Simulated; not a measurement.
**From the elastic tensor of LuFeN2 to moduli and sound speeds**

Level of theory: DFT PBE, scalar-relativistic, plane waves, PAW. Cutoff 420 eV, 10×10×12 k-points (Γ-centred), Gaussian smearing of 0.10 eV. Collinear spin, site moments 0.0, 1.8, 0.1, 0.1 μB.

Space group P4/mmm (No. 123), tetragonal, a = 3.753 Å, c = 3.160 Å. Lu has 8 N at 2.45 Å and 8 Fe at 3.09 Å; Fe has 4 N at 1.88 Å and 8 Lu at 3.09 Å; N is surrounded by 2 Fe at 1.88 Å and 4 Lu at 2.45 Å.

It was reached by relaxing an invented guess, and it needn't be the stable form of this composition. In a metal, frequencies and elastic constants depend on the k mesh and the smearing, soft modes and shear constants most.

Relaxed-ion constants (GPa, on the Cartesian axes of the calculation):
```
356.7 197.8  60.4   0.0   0.0   0.0
197.8 356.7  60.4   0.0   0.0   0.0
 60.4  60.4 294.1   0.0   0.0   0.0
  0.0   0.0   0.0  75.3   0.0   0.0
  0.0   0.0   0.0   0.0  75.3   0.0
  0.0   0.0   0.0   0.0   0.0 146.9
```

Density 9.659 g/cm³; 4 atoms in 44.50 Å³.

With S = C⁻¹: B_V = (C11+C22+C33+2(C12+C13+C23))/9, G_V = (C11+C22+C33−C12−C13−C23+3(C44+C55+C66))/15, 1/B_R = S11+S22+S33+2(S12+S13+S23), 15/G_R = 4(S11+S22+S33−S12−S13−S23)+3(S44+S55+S66); Hill is their mean. Then v_l = √((B+4G/3)/ρ), v_t = √(G/ρ), v_m = [(2/v_t³+1/v_l³)/3]^(−1/3) and Θ = (ħ/k_B)·v_m·(6π²n/V)^(1/3) for n atoms in the volume V; E = 9BG/(3B+G), ν = (3B−2G)/(2(3B+G)) and A^U = 5G_V/G_R + B_V/B_R − 6.

```
Bulk modulus, Voigt / Reuss / Hill          : 182.8 / 172.9 / 177.8 GPa
Shear modulus, Voigt / Reuss / Hill         : 105.4 / 94.3 / 99.9 GPa
Young's modulus                             : 252 GPa
Poisson ratio                               : 0.263
Pugh ratio B/G                              : 1.78 (over 1.75, the rule of thumb for ductile)
Universal anisotropy index                  : 0.64
Longitudinal and transverse sound speeds    : 5674 and 3216 m/s
Debye temperature from the mean sound speed : 477 K
```

Timing: the PBE elastic-constant run behind this (4 atoms in its input) took 22 min of wall time on one thread of Arm Neoverse N1, with a peak memory of 1.1 GiB. The command was `dft run input.yaml --threads 1 --pin off --max-ram 2560MiB --backend cpu --events-out ev --progress --plain --runs-dir out`. The host was shared, and the program was a development build.
